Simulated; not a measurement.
All numbers below come from an electronic-structure code, DFT PBE, scalar-relativistic, plane waves, PAW. All cells share a 420 eV cutoff and Γ-centred k meshes spaced at most about 0.3 Å⁻¹ (about 0.25 or finer for metals, 2π included). No spin polarisation.

All energies are static (0 K, no zero-point motion).

Task: Which of these relaxed structures of Si3Sb2Te is the lowest in energy?
A. Space group C2/m (No. 12), monoclinic, a = 17.418 Å, b = 4.402 Å, c = 10.573 Å, β = 112.1°. Si on its first site has 1 Si at 2.35 Å, 1 Te at 2.61 Å and 2 Sb at 2.67 Å; Si on its second site has 1 Si at 2.35 Å, 2 Te at 2.59 Å and 1 Sb at 2.60 Å; Sb on its first site has 3 Si at 2.60–2.69 Å; Te has 3 Si at 2.59–2.61 Å; 2 more sites not described.
B. Space group P3m1 (No. 156), trigonal, a = 4.059 Å, c = 11.940 Å. Si on its first site has 1 Si at 2.33 Å and 3 Sb at 2.63 Å; Si on its second site has 1 Si at 2.33 Å and 3 Sb at 2.63 Å; around Sb on its first site lie 3 Si at 2.63 Å; around Te lie 3 Si at 2.72 Å; 2 more sites not described.
C. Space group Cm (No. 8), monoclinic, a = 12.717 Å, b = 5.619 Å, c = 4.114 Å, β = 105.0°. Around Si on its first site lie 1 Te at 2.68 Å, 3 Sb at 2.80–2.82 Å, 1 Te at 2.89 Å and 1 Sb at 3.30 Å; Si on its second site has 4 Sb at 2.65–2.83 Å and 1 Te at 2.86 Å; Sb on its first site has 5 Si at 2.65–2.82 Å and 1 Si at 3.32 Å; around Te lie 5 Si at 2.68–2.89 Å; 2 more sites not described.

Result: B. The next of these, A, lies 53 meV/atom higher. Counting all near atoms (for each partner element, those within 1.25 times its shortest distance or 1.15 times the sum of covalent radii, where it is the nearest in units of that sum or under 1.3; a plus sign parts groups by distance over the sum of covalent radii; a slash parts the counts of unlike sites): B has Si 4/6, Sb 3/3+3, Te 3; A has Si 4, Sb 3, Te 3; C has Si 5+1, Sb 5/5+1, Te 5. B holds Si–Si pairs (shortest 2.33 Å); A holds Si–Si pairs (shortest 2.35 Å) (bonds between like non-metal atoms; other contacts aren't counted). All come from invented guesses. Even the lowest of the cells shown lies +0.14 eV/atom against the elements.

No dispersion correction is applied, so the spacing and binding between layers, chains or molecules are poorly described (P3m1, C2/m), and this can change margins and order among such cells. Spin–orbit coupling, which can matter for Sb and Te, is left out. Cells relaxed within their symmetry can be saddle points. Some types were kept out of the candidates beforehand, so the set may lack a known form.
